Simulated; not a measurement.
Level of theory: DFT PBE, scalar-relativistic, plane waves, PAW. Cutoff 420 eV, Γ-centred meshes of about 0.25 Å⁻¹ or finer for metals and 0.3 Å⁻¹ for insulators (2π included), Gaussian smearing. No spin polarisation.

All energies are static (0 K, no zero-point motion).

Two forms of Mg4Ge3N were relaxed alike.

A.

```cif
data_structure
_symmetry_space_group_name_H-M 'P-3m1'
_symmetry_Int_Tables_number 164
_cell_length_a 3.1987
_cell_length_b 3.1987
_cell_length_c 15.7856
_cell_angle_alpha 90.000
_cell_angle_beta 90.000
_cell_angle_gamma 120.000
_cell_volume 139.87
loop_
_atom_site_label
_atom_site_type_symbol
_atom_site_symmetry_multiplicity
_atom_site_Wyckoff_symbol
_atom_site_fract_x
_atom_site_fract_y
_atom_site_fract_z
_atom_site_occupancy
Mg1 Mg 2 d 0.66667 0.33333 0.93416 1
Mg2 Mg 2 d 0.66667 0.33333 0.64145 1
Ge1 Ge 1 b 0.00000 0.00000 0.50000 1
Ge2 Ge 2 d 0.66667 0.33333 0.22083 1
N1 N 1 a 0.00000 0.00000 0.00000 1
```

B.

```cif
data_structure
_symmetry_space_group_name_H-M 'P-6m2'
_symmetry_Int_Tables_number 187
_cell_length_a 3.1596
_cell_length_b 3.1596
_cell_length_c 15.9660
_cell_angle_alpha 90.000
_cell_angle_beta 90.000
_cell_angle_gamma 120.000
_cell_volume 138.04
loop_
_atom_site_label
_atom_site_type_symbol
_atom_site_symmetry_multiplicity
_atom_site_Wyckoff_symbol
_atom_site_fract_x
_atom_site_fract_y
_atom_site_fract_z
_atom_site_occupancy
Mg1 Mg 2 g 0.00000 0.00000 0.07581 1
Mg2 Mg 2 g 0.00000 0.00000 0.63904 1
Ge1 Ge 1 f 0.66667 0.33333 0.50000 1
Ge2 Ge 2 h 0.33333 0.66667 0.22430 1
N1 N 1 e 0.66667 0.33333 0.00000 1
```

Question: Which would you expect to be lower, and how large is the difference?

Answer: A is lower, by 94 meV/atom. A has space group P-3m1 (No. 164), 17.5 Å³/atom and no gap on its mesh; B has space group P-6m2 (No. 187), 17.3 Å³/atom and no gap. Counting Ge or N atoms around Mg (for each partner element, those within 1.25 times its shortest distance or 1.15 times the sum of covalent radii, where it is the nearest in units of that sum or under 1.3; a plus sign parts groups by distance over the sum of covalent radii; a slash parts the counts of unlike sites), A has Mg 3+3/6 and B has Mg 6. Both come from trial cells of a structure search.

With atoms moved at random, A ended within 5 meV/atom of its own energy, in a cell of lower symmetry. Other cells relaxed within their symmetry can be saddle points.

Wall-clock times, where recorded: PBE cell relaxation (2 runs, 8 atoms), 70 to 93 s each on one thread; PBE phonon run, 13 min on 3 threads. They ran on Intel Xeon Platinum 8488C (Sapphire Rapids). Launch command of the longest: `dft run input.yaml --threads 3 --pin off --max-ram 7680MiB --backend cpu --events-out ev --progress --plain --runs-dir out`. The times give a sense of scale, and aren't a controlled comparison. The hosts were shared, so the times are rough. The program was a development build.
